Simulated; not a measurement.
This script for a ranking of structure types by relaxed energy of Ta on several prototypes with the program through its Python package holds a mistake.

`prototypes_ta.py`:
```python
"""Relaxed energies of Ta in several structure types."""

import warnings

import dft as az
import numpy as np
import spglib

config = {
    "xc": "r2scan",
    "cutoff_ev": 650,
    "scf_tol": 1e-07,
    "k_spacing": 0.3,
    "filling": "fermi_dirac",
    "width_ev": 0.05,
}


def hcp(A, a):
    return (
        az.Lattice.from_parameters(a, a, 1.633 * a, alpha=90, beta=90, gamma=120)
        .space_group(194)
        .atom(A, (1 / 3, 2 / 3, 0.25))
    )


def sc(A, a):
    return (
        az.Lattice.cubic(a)
        .space_group(221)
        .atom(A, (0, 0, 0))
    )


def fcc(first, a):
    return (
        az.Lattice.fcc(a)
        .space_group(225)
        .atom(first, (0, 0, 0))
        .primitive()
    )


def diamond(A, a):
    return (
        az.Lattice.fcc(a)
        .space_group(227, origin_choice=1)
        .atom(A, (0, 0, 0))
        .primitive()
    )


def bcc(A, a):
    return (
        az.Lattice.bcc(a)
        .space_group(229)
        .atom(A, (0, 0, 0))
        .primitive()
    )


def run_phase(name, crystal, relax=True):
    calc = (
        crystal.calculation()
        .functional(config["xc"])
        .basis(config["cutoff_ev"])
        .scf(tolerance=config["scf_tol"])
        .kpoints(spacing=config["k_spacing"])
        .occupations(config["filling"], width=config["width_ev"])
        .stress()
        .band_table()
    )
    if relax:
        calc = calc.relax(force_tolerance=0.01, max_steps=30, cell=True)
    return calc.run()

def bulk_modulus(name, outcome, step=0.01):
    # B = -V dP/dV from the pressures of two uniformly scaled cells, atoms held at their fractions
    pressure = []
    for factor in (1 - step, 1.0, 1 + step):
        cell = az.Crystal(lattice=az.Lattice.of(outcome.lattice.cell_ang * factor ** (1 / 3)))
        for site in outcome.report["lattice"]["sites"]:
            cell = cell.atom(site["symbol"], site["position_frac"])
        pressure.append(np.trace(run_phase(name, cell, relax=False).report["stress_gpa"]) / 3)
    slope, bend = (pressure[0] - pressure[2]) / (2 * step), abs(pressure[0] + pressure[2] - 2 * pressure[1])
    # a jump of mesh or basis between the cells shows as a kink: no modulus then
    return float(slope) if bend < 12 * step**2 * abs(slope) + 0.15 and abs(pressure[1]) < 1.5 else float("nan")

def relaxed_twice(name, crystal):
    # the second pass draws mesh and plane waves anew for the relaxed cell
    first = run_phase(name, crystal)
    again = az.Crystal(lattice=az.Lattice.of(first.lattice.cell_ang))
    for site in first.report["lattice"]["sites"]:
        again = again.atom(site["symbol"], site["position_frac"])
    return run_phase(name, again)


def space_group(outcome):
    sites = outcome.report["lattice"]["sites"]
    kinds = sorted({site["symbol"] for site in sites})
    cell = (outcome.lattice.cell_ang, [site["position_frac"] for site in sites], [kinds.index(site["symbol"]) for site in sites])
    return spglib.get_spacegroup(cell, symprec=0.01)


def volume_per_atom(outcome):
    return abs(np.linalg.det(outcome.lattice.cell_ang)) / len(outcome.lattice.sites)


def main() -> None:
    # a is a first guess in angstrom
    warnings.simplefilter("ignore", az.DeckWarning)

    phases = {}
    phases["hcp"] = hcp("Ta", 2.94)
    phases["sc"] = sc("Ta", 2.71)
    phases["fcc"] = fcc("Ta", 4.16)
    phases["diamond"] = diamond("Ta", 5.72)
    phases["bcc"] = bcc("Ta", 3.3)

    done = {}
    for name, crystal in phases.items():
        try:
            done[name] = relaxed_twice(name, crystal)
        except az.NonConvergedError as error:
            print(name, "did not converge:", str(error)[:120])

    energy = {name: o.report["energy_sigma0_ev"] for name, o in done.items()}
    lowest = min(energy.values())
    rows = [(name, len(o.lattice.sites), 1000 * (energy[name] - lowest), space_group(o), volume_per_atom(o), bulk_modulus(name, o)) for name, o in done.items()]
    rows.sort(key=lambda row: row[2])
    print("     phase       atoms  dE (meV/atom)  space group  V (A^3/atom)     B (GPa)")
    for row in rows:
        print(f"{str(row[0]):>10}  {row[1]:10d}  {row[2]:13.1f}  {str(row[3]):>11}  {row[4]:12.3f}  {row[5]:10.0f}")
    print("lowest in energy:", rows[0][0])


if __name__ == "__main__":
    main()
```

```console
$ python prototypes_ta.py
     phase       atoms  dE (meV/atom)  space group  V (A^3/atom)     B (GPa)
       hcp           2            0.0  P6_3/mmc (194)        18.504         197
   diamond           2         5651.8  Fd-3m (227)        27.709         nan
       bcc           1      9943717.2  Im-3m (229)        18.177         186
       fcc           1      9943923.3  Fm-3m (225)        18.583         207
        sc           1      9944876.8  Pm-3m (221)        19.933         152
lowest in energy: hcp
```

The script ran to its end, but the result can't be trusted. Why?

The fault: energies of cells with unlike numbers of atoms are compared without dividing by the count. Mended:

`prototypes_ta.py`
```python
"""Relaxed energies of Ta in several structure types."""

import warnings

import dft as az
import numpy as np
import spglib

config = {
    "xc": "r2scan",
    "cutoff_ev": 650,
    "scf_tol": 1e-07,
    "k_spacing": 0.3,
    "filling": "fermi_dirac",
    "width_ev": 0.05,
}


def hcp(A, a):
    return (
        az.Lattice.from_parameters(a, a, 1.633 * a, alpha=90, beta=90, gamma=120)
        .space_group(194)
        .atom(A, (1 / 3, 2 / 3, 0.25))
    )


def sc(A, a):
    return (
        az.Lattice.cubic(a)
        .space_group(221)
        .atom(A, (0, 0, 0))
    )


def fcc(first, a):
    return (
        az.Lattice.fcc(a)
        .space_group(225)
        .atom(first, (0, 0, 0))
        .primitive()
    )


def diamond(A, a):
    return (
        az.Lattice.fcc(a)
        .space_group(227, origin_choice=1)
        .atom(A, (0, 0, 0))
        .primitive()
    )


def bcc(A, a):
    return (
        az.Lattice.bcc(a)
        .space_group(229)
        .atom(A, (0, 0, 0))
        .primitive()
    )


def run_phase(name, crystal, relax=True):
    calc = (
        crystal.calculation()
        .functional(config["xc"])
        .basis(config["cutoff_ev"])
        .scf(tolerance=config["scf_tol"])
        .kpoints(spacing=config["k_spacing"])
        .occupations(config["filling"], width=config["width_ev"])
        .stress()
        .band_table()
    )
    if relax:
        calc = calc.relax(force_tolerance=0.01, max_steps=30, cell=True)
    return calc.run()

def bulk_modulus(name, outcome, step=0.01):
    # B = -V dP/dV from the pressures of two uniformly scaled cells, atoms held at their fractions
    pressure = []
    for factor in (1 - step, 1.0, 1 + step):
        cell = az.Crystal(lattice=az.Lattice.of(outcome.lattice.cell_ang * factor ** (1 / 3)))
        for site in outcome.report["lattice"]["sites"]:
            cell = cell.atom(site["symbol"], site["position_frac"])
        pressure.append(np.trace(run_phase(name, cell, relax=False).report["stress_gpa"]) / 3)
    slope, bend = (pressure[0] - pressure[2]) / (2 * step), abs(pressure[0] + pressure[2] - 2 * pressure[1])
    # a jump of mesh or basis between the cells shows as a kink: no modulus then
    return float(slope) if bend < 12 * step**2 * abs(slope) + 0.15 and abs(pressure[1]) < 1.5 else float("nan")

def relaxed_twice(name, crystal):
    # the second pass draws mesh and plane waves anew for the relaxed cell
    first = run_phase(name, crystal)
    again = az.Crystal(lattice=az.Lattice.of(first.lattice.cell_ang))
    for site in first.report["lattice"]["sites"]:
        again = again.atom(site["symbol"], site["position_frac"])
    return run_phase(name, again)


def space_group(outcome):
    sites = outcome.report["lattice"]["sites"]
    kinds = sorted({site["symbol"] for site in sites})
    cell = (outcome.lattice.cell_ang, [site["position_frac"] for site in sites], [kinds.index(site["symbol"]) for site in sites])
    return spglib.get_spacegroup(cell, symprec=0.01)


def volume_per_atom(outcome):
    return abs(np.linalg.det(outcome.lattice.cell_ang)) / len(outcome.lattice.sites)


def main() -> None:
    # a is a first guess in angstrom
    warnings.simplefilter("ignore", az.DeckWarning)

    phases = {}
    phases["hcp"] = hcp("Ta", 2.94)
    phases["sc"] = sc("Ta", 2.71)
    phases["fcc"] = fcc("Ta", 4.16)
    phases["diamond"] = diamond("Ta", 5.72)
    phases["bcc"] = bcc("Ta", 3.3)

    done = {}
    for name, crystal in phases.items():
        try:
            done[name] = relaxed_twice(name, crystal)
        except az.NonConvergedError as error:
            print(name, "did not converge:", str(error)[:120])

    energy = {name: o.report["energy_sigma0_ev"] / len(o.lattice.sites) for name, o in done.items()}
    lowest = min(energy.values())
    rows = [(name, len(o.lattice.sites), 1000 * (energy[name] - lowest), space_group(o), volume_per_atom(o), bulk_modulus(name, o)) for name, o in done.items()]
    rows.sort(key=lambda row: row[2])
    print("     phase       atoms  dE (meV/atom)  space group  V (A^3/atom)     B (GPa)")
    for row in rows:
        print(f"{str(row[0]):>10}  {row[1]:10d}  {row[2]:13.1f}  {str(row[3]):>11}  {row[4]:12.3f}  {row[5]:10.0f}")
    print("lowest in energy:", rows[0][0])


if __name__ == "__main__":
    main()
```

With that change:

```console
$ python prototypes_ta.py
     phase       atoms  dE (meV/atom)  space group  V (A^3/atom)     B (GPa)
       bcc           1            0.0  Im-3m (229)        18.177         186
       fcc           1          206.1  Fm-3m (225)        18.583         207
       hcp           2          293.5  P6_3/mmc (194)        18.504         197
        sc           1         1159.6  Pm-3m (221)        19.933         152
   diamond           2         3119.4  Fd-3m (227)        27.709         nan
lowest in energy: bcc
```

Caveats:
- Spin is left out of this run.
- For the metals among these phases the mesh is modest: differences between phases can be off by up to 40 meV an atom.
- The program warned that this SCF threshold is loose for forces or stresses.
- Pressure is positive in compression.
- Spin-orbit coupling, which matters for elements this heavy, is left out.
- The cells are built on prototypes, so most aren't the phase found in nature. Rows bear the name of their start, and a relaxation keeps or raises the symmetry. Differences under about 40 meV an atom lie within the error of mesh and functional.
- The script silences the warnings on its input, which a real study should read.
- Finished in 2.5 min on 1 thread of Arm Neoverse V2 (shared host), peak memory 0.64 GiB.

(Lines on the test bed's own set-up are left out of the output.)
